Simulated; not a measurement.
Level of theory: DFT PBE, scalar-relativistic, plane waves, PAW. All cells share a 420 eV cutoff and Γ-centred k meshes spaced at most about 0.3 Å⁻¹ (about 0.25 or finer for metals, 2π included). No cell keeps a magnetic moment.

All energies are static (0 K, no zero-point motion).

Two forms of NbNiS4 were relaxed alike.

A. Space group P-6m2 (No. 187), hexagonal, a = 3.421 Å, c = 11.047 Å. Nb is surrounded by 6 S at 2.50 Å; around Ni lie 6 S at 2.26 Å; S on its first site has 1 S at 2.19 Å and 3 Ni at 2.26 Å; S on its second site is surrounded by 3 Nb at 2.50 Å.

B. Space group P-3m1 (No. 164), trigonal, a = 3.366 Å, c = 12.682 Å. Nb has 6 S at 2.48 Å; Ni has 6 S at 2.26 Å; around S on its first site lie 3 Ni at 2.26 Å; around S on its second site lie 3 Nb at 2.48 Å.

Question: Which is lower in energy, and by how much?

Answer: B is lower, by 41 meV/atom. A has space group P-6m2 (No. 187), 18.7 Å³/atom and no gap on its mesh; B has Nb and Ni ordered on cadmium iodide sites, space group P-3m1 (No. 164), 20.7 Å³/atom and no gap. A holds S–S pairs (shortest 2.19 Å); in B the shortest S–S distance is 3.03 Å. Both come from invented guesses.

No dispersion correction is applied, so the spacing and binding between layers, chains or molecules are poorly described (P-6m2, P-3m1), and this can change margins and order among such cells. A magnetic state wasn't ruled out in cells without spin, among them P-3m1. No Hubbard U is applied to the 3d shell of Ni. Cells relaxed within their symmetry can be saddle points.
